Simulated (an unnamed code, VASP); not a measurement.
**CO in VASP and in the unnamed code**

```
C O
1.0
    12.00000    0.00000    0.00000
     0.00000   12.50000    0.00000
     0.00000    0.00000   14.00000
C O
1 1
Cartesian
  6.0000 6.2000 6.0024
  6.0000 6.2000 7.1376
```

Alike in both runs: task single point; functional r2SCAN; k mesh 1 × 1 × 1; no spin polarisation.

|  | VASP | unnamed code |
| --- | --- | --- |
| version | VASP 6.6.1 | unnamed code |
| potentials or method | VASP PAW PBE potentials, release 64 (C, O) | scalar-relativistic, plane waves, PAW |
| plane-wave cutoff (eV) | 520 | 500 |
| occupations | gaussian, width 0.01 eV | fixed |
| valence electrons in the cell | 10 | 10 |

```tsv
	VASP	unnamed code	unnamed code less VASP
rms of the force components (eV/Å)	0.035	0.616	+0.5817
```

Atom by atom the forces differ by 0.582 eV/Å (rms over components). One of these differences is far larger than is usual between the two programs; its cause wasn't traced.

Caveats: the standard files for N, O and F lose accuracy on very short bonds; the PAW data sets were made with another functional, which shifts forces and pressure a little (VASP). r2SCAN opens gaps a little over a GGA but as a rule still falls short of measured ones.

How long it took:

- unnamed code: 6.8 s of wall time on 8 threads of an Arm Neoverse V2, started by `dft run input.yaml --threads 8 --pin off --max-ram 12288MiB --backend cpu --events-out ev --progress --plain --runs-dir out`.

Each run was timed once on a host shared with other jobs, which can slow it. A run may also have computed things that aren't shown. The unnamed code was a development build.
